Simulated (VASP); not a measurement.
Runs of VASP 6.6.1 on C4SH4. The cell holds a molecule in a box, 9 atoms: a = 14.657 Å, b = 15.157 Å, c = 15.657 Å, α = 90.00°, β = 90.00°, γ = 90.00°. 

```tsv
level	potentials or basis	gap on the mesh (eV)	largest force (eV/Å)
RPBE+D3(BJ)	VASP PAW PBE potentials, release 64 (C, S, H)	4.49	0.27
optB86b-vdW	VASP PAW PBE potentials, release 64 (C, S, H)	4.47	0.09
PBE+D4	VASP PAW PBE potentials, release 64 (C, S, H)	4.49	0.05
PBEsol	VASP PAW PBE potentials, release 64 (C, S, H)	(b)	0.32
rev-vdW-DF2	VASP PAW PBE potentials, release 64 (C, S, H)	4.47	(a)
RPBE	VASP PAW PBE potentials, release 64 (C, S, H)	4.49	0.32
PBE+D3	VASP PAW PBE potentials, release 64 (C, S, H)	4.49	0.06
LDA	VASP PAW LDA potentials, release 64 (C, S, H)	4.49	0.71
PBE	VASP PAW PBE potentials, release 64 (C, S, H)	4.49	0.05
```

Alike in all rows: task single point; no spin polarisation; cell as given; k mesh 1 × 1 × 1; cutoff (eV) 400; smearing gaussian 0.01 eV.

Task: Estimate the missing entries.

Result: (a) 0.11; (b) 4.51.

Caveats: the PAW data sets were made with another functional, which shifts forces and pressure a little (some runs).

A k mesh can miss the band edges.

Not every run made on this cell is shown here.

Run times: 9 timed runs behind this (inputs of 9 atoms) needed 50 s to 13 min of wall time each (median 72 s), on 4 MPI ranks of Intel Xeon Platinum 8559C (Emerald Rapids). For example: LDA single point, 50 s; PBE+D3 single point, 68 s; PBE+D4 single point, 79 s; rev-vdW-DF2 single point, 13 min. Each time covers all that its run computed. The hosts were shared with other jobs, which can slow a run.
